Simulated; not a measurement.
Structure optimisation: molybdenum, omega (AlB2-type)

These are results of an electronic-structure code, DFT, PBE, plane waves (420 eV) with PAW, scalar-relativistic, not measurements.

k-point mesh 8×8×11, Fermi-Dirac smearing 0.1 eV, no spin polarisation. Cell and atoms relax.

Starting structure:

```yaml
crystal:
  lattice:
    - [4.44943, 0.00000, 0.00000]
    - [-2.22472, 3.85332, 0.00000]
    - [0.00000, 0.00000, 2.72750]
  atoms:
    - { symbol: Mo, position: [0.00000, 0.00000, 0.00000] }
    - { symbol: Mo, position: [0.33333, 0.66667, 0.50000] }
    - { symbol: Mo, position: [0.66667, 0.33333, 0.50000] }
```

What cell does the relaxation end in?

P6/mmm with a = 4.669 Å, c = 2.563 Å (c/a = 0.549); 16.13 Å³ per atom against 15.59 at the start (3.5 %).

How much energy does the relaxation gain?

121.3 meV per atom.

Run time: the PBE relaxation behind this (3 atoms in its input) took 28 s (wall time) on one thread (processor not recorded). The program was a development build.
